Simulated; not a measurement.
(111) slab cut from the bulk of LaMg2, 15 Å of vacuum:

```yaml
crystal:
  lattice:
    - [6.21335, 0.00000, 0.00000]
    - [-3.10667, 5.38092, 0.00000]
    - [0.00000, 0.00000, 23.24391]
  atoms:
    - { symbol: Mg, position: [0.83333, 0.16667, 0.32267] }
    - { symbol: Mg, position: [0.83333, 0.66667, 0.32267] }
    - { symbol: Mg, position: [0.33333, 0.16667, 0.32267] }
    - { symbol: La, position: [0.33333, 0.66667, 0.40451] }
    - { symbol: Mg, position: [0.66667, 0.33333, 0.43179] }
    - { symbol: La, position: [0.00000, 0.00000, 0.45908] }
    - { symbol: Mg, position: [0.50000, 0.50000, 0.54092] }
    - { symbol: Mg, position: [0.50000, 0.00000, 0.54092] }
    - { symbol: Mg, position: [0.00000, 0.50000, 0.54092] }
    - { symbol: La, position: [0.00000, 0.00000, 0.62277] }
    - { symbol: Mg, position: [0.33333, 0.66667, 0.65005] }
    - { symbol: La, position: [0.66667, 0.33333, 0.67733] }
```

Method: DFT PBE, scalar-relativistic, plane waves, PAW. Settings: cutoff 420 eV, Γ-centred mesh 6×6×1 on the computed 12-atom cell, Gaussian smearing of 0.10 eV; no spin polarisation. The cell repeats along c with a dipole correction in the vacuum.

This base run converges in 8 iterations with a largest force of 0.513 eV/Å and a work function of 2.95 eV on the top face.

Settings are then changed, some of them on purpose to poor values; changes count from the base run, and γ keeps the base's bulk energy.

Question: What happens with at most 2 SCF iterations?

Answer: It doesn't converge (2 iterations).

Question: What happens with k mesh 9×9×1?

Answer: It converges in 8 iterations; ΔE at zero smearing (meV/atom) -0.7, Δγ (J/m²) -0.002, Δφ top (eV) 0.00, largest force (eV/Å) 0.512.

Question: What happens with k mesh 2×2×1?

Answer: It converges in 11 iterations; ΔE at zero smearing (meV/atom) -12.3, Δγ (J/m²) -0.035, Δφ top (eV) +0.06, largest force (eV/Å) 0.829.

Question: What happens with occupations gaussian 0.5 eV?

Answer: It converges in 9 iterations; ΔE at zero smearing (meV/atom) +1.7, Δγ (J/m²) +0.005, Δφ top (eV) +0.01, largest force (eV/Å) 0.410.

Question: What happens with n_extra_bands = 30?

Answer: It converges in 8 iterations; ΔE at zero smearing (meV/atom) 0.0, Δγ (J/m²) 0.000, Δφ top (eV) 0.00, largest force (eV/Å) 0.513.

Settings at which electrons spill into the vacuum are left out.

Spin-orbit coupling is left out, which matters for the bands of heavy elements.

Time and hardware: 9 timed runs behind this (inputs of 6 to 12 atoms; 1 unconverged or failed) lasted 3.4 to 22 s of wall time each (median 17 s), on 4 threads of Arm Neoverse V1. Of these: PBE cell relaxation (6 atoms), 7.1 s; PBE single point (7 runs, 12 atoms), 3.4 to 22 s each. Launch command: `dft run input.yaml --threads 4 --pin off --max-ram 10240MiB --backend cpu --events-out ev --progress --plain --runs-dir out`. Each time covers all that its run computed. The hosts were shared with other jobs. The program was a development build.
